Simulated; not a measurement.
Computed with an electronic-structure code, DFT PBE, scalar-relativistic, plane waves, PAW. Each cell gets a short relaxation within its symmetry: 420 eV, a coarse mesh through Γ, smearing of 0.2 eV, at most 16 steps to 0.08 eV/Å and 0.8 GPa. No spin polarisation. Energies are free energies per atom, good to about 0.1 eV/atom between metallic cells, end volumes are rough, and groups of ends are read at 0.1 Å.

Two trial cells of Sc₂InSb₃, not yet relaxed:

A.

```xyz
6
Lattice="5.3325 0.0000 0.0000 0.0000 5.3325 0.0000 0.0000 0.0000 6.4310" Properties=species:S:1:pos:R:3 pbc="T T T"
Sc    2.6662    0.0000    0.0000
Sc    0.0000    2.6662    0.0000
In    2.6662    2.6662    0.0000
Sb    2.6662    0.0000    3.2155
Sb    0.0000    2.6662    3.2155
Sb    0.0000    0.0000    0.0000
```

B.

```xyz
6
Lattice="3.3632 0.0000 0.0000 -1.6816 2.9126 0.0000 0.0000 0.0000 14.0351" Properties=species:S:1:pos:R:3 pbc="T T T"
Sc    0.0000    1.9418   10.5100
Sc    1.6816    0.9709    3.6781
In    0.0000    1.9418    1.6707
Sb    1.6816    0.9709   12.0882
Sb    1.6816    0.9709    8.9299
Sb    0.0000    1.9418    5.2283
```

Question: Which is lower as given, and which after relaxing?

Answer: As given, A is lower by 0.65 eV/atom. Relaxed, B is lower by 0.21 eV/atom, so the order turns round. A goes from P4/mmm at 30.5 Å³/atom to P4/mmm at 31.5 Å³/atom and gains 0.27 eV/atom. B goes from P3m1 at 22.9 Å³/atom to P3m1 at 26.5 Å³/atom and gains 1.13 eV/atom. The closest pair in A goes from Sc–In and Sc–Sb at 2.67 Å to Sc–Sb at 2.82 Å. The closest pair in B goes from Sc–Sb at 2.48 Å to Sc–Sb at 3.06 Å. At the end: counting Sb atoms around In and Sc (those within 1.25 times the shortest such distance or 1.15 times the sum of covalent radii; the shortest distance is added where it is long for a bond; a slash parts the counts of unlike sites), A has Sc 4, In 12 from 4.0 Å and B has Sc 3/6, In 3 from 3.5 Å. The lowest end among all the guesses of this search lies 0.34 eV/atom under the better of the two.

No dispersion correction is applied, so the spacing and binding between layers, chains or molecules are poorly described (P3m1), and this can change margins and order among such cells. These runs have no spin–orbit coupling, which can matter for Sb.

Of two of the runs behind this (PBE cell relaxation; inputs of 6 atoms), the shorter took 28 s of wall time and the longer 74 s, on one thread of Arm Neoverse V2. Launch command: `dft run input.yaml --threads 1 --pin off --max-ram 2560MiB --backend cpu --events-out ev --progress --plain --runs-dir out`. The hosts were shared, and the program was a development build.
